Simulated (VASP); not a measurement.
# GaAs: convergence, core levels, initial state

GaAs, F-43m (no. 216), 2 atoms in the cell. PBEsol, core levels, initial state; PAW potentials As, Ga_d (PBE set). VASP 6.6.1.

Wanted: core level below the reference within 0.02 eV.

POSCAR:
```
GaAs
1.0
    0.0000000000      2.8268500000      2.8268500000
    2.8268500000      0.0000000000      2.8268500000
    2.8268500000      2.8268500000      0.0000000000
As Ga
1 1
Direct
    0.7500000000      0.7500000000      0.7500000000
    0.0000000000      0.0000000000      0.0000000000
```

The series start from ENCUT (eV): 450; k mesh: 10 × 10 × 10; EDIFF (eV): 1e-7; LREAL: no; ALGO: Normal. Each series keeps the choices made before it, and each single choice may use up half of a tolerance.

## ENCUT (eV)

| ENCUT (eV) | Core level below the reference, largest deviation (eV) | SCF iterations | Time (s) |
|---|---|---|---|
| 300 | 0.020 | 12 | 3.4 |
| 400 | 0.003 | 12 | 6.0 |
| 450 | 0.001 | 12 | 6.5 |
| 500 | 0.002 | 12 | 8.3 |
| 600 | 0.001 | 12 | 6.8 |
| 750 (reference) | 0.000 | 12 | 12 |

## k mesh

| k mesh | Core level below the reference, largest deviation (eV) | SCF iterations | Time (s) |
|---|---|---|---|
| 4 × 4 × 4 | 0.065 | 13 | 2.9 |
| 5 × 5 × 5 | 0.028 | 12 | 3.0 |
| 7 × 7 × 7 | 0.006 | 12 | 3.6 |
| 8 × 8 × 8 | 0.003 | 12 | 4.8 |
| 10 × 10 × 10 | 0.001 | 12 | 6.0 |
| 12 × 12 × 12 | 0.000 | 12 | 8.7 |
| 14 × 14 × 14 (reference) | 0.000 | 12 | 12 |

## EDIFF (eV)

| EDIFF (eV) | Core level below the reference, largest deviation (eV) | SCF iterations | Time (s) |
|---|---|---|---|
| 0.0001 | 0.004 | 10 | 3.0 |
| 1e-5 | 0.001 | 12 | 3.6 |
| 1e-6 | 0.001 | 12 | 3.9 |
| 1e-7 | 0.001 | 12 | 3.6 |
| 1e-8 (reference) | 0.000 | 16 | 4.7 |

## LREAL

| LREAL | Core level below the reference, largest deviation (eV) | SCF iterations | Time (s) |
|---|---|---|---|
| no | 0.000 | 10 | 3.0 |
| Auto | 0.000 | 10 | 4.6 |

## ALGO

| ALGO | Core level below the reference, largest deviation (eV) | SCF iterations | Time (s) |
|---|---|---|---|
| Normal | 0.000 | 10 | 3.0 |
| Fast | 0.015 | 10 | 3.2 |
| All | 0.003 | 13 | 4.4 |

## Question

The rows run from the loosest to the tightest (no order: LREAL, ALGO). For each series: choose the loosest value from which every tighter one stays within half of the tolerance; where there is no order, keep the first row unless others stay within half of the tolerance and take at least 30 % less time, and then take the fastest.

## Answer

- ENCUT (eV): 400
- k mesh: 7 × 7 × 7
- EDIFF (eV): 0.0001
- LREAL: no
- ALGO: Normal

- ALGO: all of these runs have EDIFF = 0.0001, as chosen above, so part of the differences may be unfinished self-consistency or another electronic state.

## All choices together

| Input | Core level below the reference, largest deviation (eV) | Time (s) |
|---|---|---|
| defaults, on a 8 × 8 × 8 mesh (naive) | 0.011 | 1.1 |
| chosen settings | 0.014 | 3.0 |
| reference settings throughout | 0.000 | 21 |

The tolerance is met.

Values of the reference run: Core level below the reference: 34.89, 1094 eV below the valence top.

## The input

INCAR:
```
GGA = PS
PREC = Accurate
ENCUT = 400
EDIFF = 1E-4
LREAL = False
LASPH = True
ALGO = Normal
NELM = 120
LWAVE = False
LCHARG = False
ISMEAR = 0
SIGMA = 0.02
ICORELEVEL = 1
KPAR = 2
```

KPOINTS:
```
Automatic mesh
0
Gamma
  7 7 7
  0 0 0
```

Commands:
```
cat potpaw_PBE.64/As/POTCAR potpaw_PBE.64/Ga_d/POTCAR > POTCAR
mpirun -np 2 vasp_std > vasp.out
```

The naive input happens to agree within the tolerance here, in 1.1 s.

Limits: Levels are depths of As 3d, Ga 2p below the valence top; at EDIFF = 0.0001 ALGO = Fast ends 0.8 times the tolerance away, so this threshold isn't safe for every algorithm.

The chosen input took VASP 6.6.1 3.0 s on 2 cores (Intel Xeon 6975P-C (Granite Rapids)), a shared host.

## An input that fails: no core levels asked for

It ends without the result that was asked for.

Changes against the starting input:
```
- ICORELEVEL = 1
+ ICORELEVEL = 0
```
